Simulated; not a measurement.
## Relaxing niobium (fcc)

These are results of an electronic-structure code, DFT, PBE, plane waves (420 eV) with PAW, scalar-relativistic, not measurements.

k-point mesh 13×13×13, Fermi-Dirac smearing 0.05 eV, starting moments 1.00 μB. Cell and atoms relax.

Starting structure:

```yaml
crystal:
  lattice:
    - [0.0, 2.0791217165, 2.0791217165]
    - [2.0791217165, 0.0, 2.0791217165]
    - [2.0791217165, 2.0791217165, 0.0]
  atoms:
    - { symbol: Nb, position: [0.0, 0.0, 0.0], spin: 1.0 }
hamiltonian:
  xc: pbe
  pseudopotentials:
    kind: paw
    paw:
      Nb: "pseudopotentials/Nb.paw"
basis:
  ecutwfc: 420
  fft_grid_basis: typed
kpoints:
  mp_grid: { grid: [13, 13, 13], shift: [0, 0, 0] }
magnetization:
  spin_polarized: true
scf:
  occupations: { method: fermi_dirac, width: 0.05 }
relax:
  max_steps: 60
  f_tol: 0.01
  cell: {}
```

The pressure at the start is 8.0 GPa. By how much does the volume change?

From 17.98 to 18.79 Å³ per atom, 4.5 %. The final cell has a = 4.220 Å.

How much energy does the relaxation gain?

19.7 meV per atom.

Path of the relaxation (the plane waves are chosen anew near the end, which can shift the energy a little):

```
step  E − E(final) (meV/atom)  V (Å³/atom)  P (GPa)  max force (eV/Å)
   0                    19.67       17.975     7.98             0.000
   1                     0.57       18.911    -1.03             0.000
   2                     0.17       18.799    -0.06             0.000
   3                     0.17       18.792     0.00             0.000
   4                     0.00       18.792     0.00             0.000
```

Which magnetic state does it end in?

non-magnetic.

A run of the PBE relaxation behind this took 3.7 s of wall time on 2 threads of AMD EPYC 9R45 (Zen 5), with a peak memory of 0.34 GiB. Command: `dft run input.yaml --threads 2 --pin off --max-ram 6144MiB --backend cpu --events-out ev --progress --plain --runs-dir out`. The host was shared, and the program was a development build.
